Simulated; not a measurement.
SiOTe, SnOTe, PbOTe: one prototype (Janus 1T monolayer), with Si, Sn, Pb on the same site. Each was relaxed with r2SCAN, and the gaps are read on those cells (d direct, i indirect). All cells are spin-unpolarised, without nuclear motion, and some may be hypothetical.

| compound | a (Å) | gap, PBE (eV) | gap, r2SCAN (eV) |
| --- | --- | --- | --- |
| SiOTe | 3.116 | none (overlap 2.97) | none (overlap 3.26) |
| SnOTe | 3.310 | none (overlap 2.67) | none (overlap 3.04) |
| PbOTe | 3.447 | none (overlap 2.84) | none (overlap 3.26) |

From SiOTe to SnOTe, a changes by +0.194 Å. From SnOTe to PbOTe, a changes by +0.137 Å.

Spin-orbit coupling is left out.

Overlapping bands make a metal at that level, for which these meshes are coarse; small forces, stresses and energy differences are uncertain.

Run times: 8 of the runs behind this (inputs of 3 atoms) took 5.9 to 60 s of wall time each (median 20 s), on 4 threads of Arm Neoverse V1. The hosts were shared, and the program was a development build.
